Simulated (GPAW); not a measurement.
Runs of GPAW 26.7.0 on Si. Symmetry: P6/mmm, No. 191, hexagonal system. Conventional cell: a = 4.121 Å, b = 4.121 Å, c = 2.655 Å, α = 90.00°, β = 90.00°, γ = 120.00°. Around Si (site symmetry -6m2) lie 5 Si at 2.38 to 2.65 Å. The cell was built by a generator and needn't be a form met in nature.

```tsv
task	level	potentials or basis	cell	smearing	optimizer	fmax	max steps	convergence	band path	gap on the mesh (eV)	pressure (GPa)	relaxed volume (Å³/atom)
relaxation of cell and atoms	PBE+D4	GPAW PAW data sets (gpaw-data 1.2.1), pw	relaxed	fermi-dirac 0.05 eV	FIRE	0.02 eV/Å	60	density=1e-05 forces=0.0001	-	none	0.1	18.93
relaxation of cell and atoms	PBE+D3(BJ)	GPAW PAW data sets (gpaw-data 1.2.1), pw	relaxed	fermi-dirac 0.05 eV	LBFGS	0.02 eV/Å	60	density=1e-05 forces=0.0001	-	none	0.1	18.93
single point	PBE	GPAW PAW data sets (gpaw-data 1.2.1), pw	as given	gaussian 0.015 eV	-	-	-	-	-	none	0.3	-
band structure	r2SCAN	GPAW PAW data sets (gpaw-data 1.2.1), pw	as given	fermi-dirac 0.05 eV	-	-	-	-	GMKGALHA,LM,KH	-	(a)	-
relaxation of cell and atoms	PBEsol+D3(BJ)	PAW data sets generated in the run's folder for this functional, pw	relaxed	fermi-dirac 0.05 eV	FIRE	0.01 eV/Å	60	density=1e-05 forces=0.0001	-	none	0.0	18.63
```

Alike in all rows: no spin polarisation; k mesh 8 × 8 × 10; cutoff (eV) 600.

Fill in the values left out.

(a) -0.7.

Caveats: the real-space grid changes only in steps as the cell moves (some runs); pairwise dispersion overbinds metals, which lowers pressure and volume (some runs); the PAW data sets were made with another functional, which shifts forces and pressure a little (some runs).

A gap of «none» marks a metal or a gap under the smearing width.

Wall times with 2 atoms in the input: PBE single point, 30 s; PBE+D3(BJ) cell relaxation, 77 s; r2SCAN band structure, 2.1 min; PBE+D4 cell relaxation, 3.8 min; PBEsol+D3(BJ) cell relaxation, 4.1 min. They ran on one thread of Arm Neoverse V1. Each time covers all that its run computed. The hosts were shared with other jobs, which can slow a run.
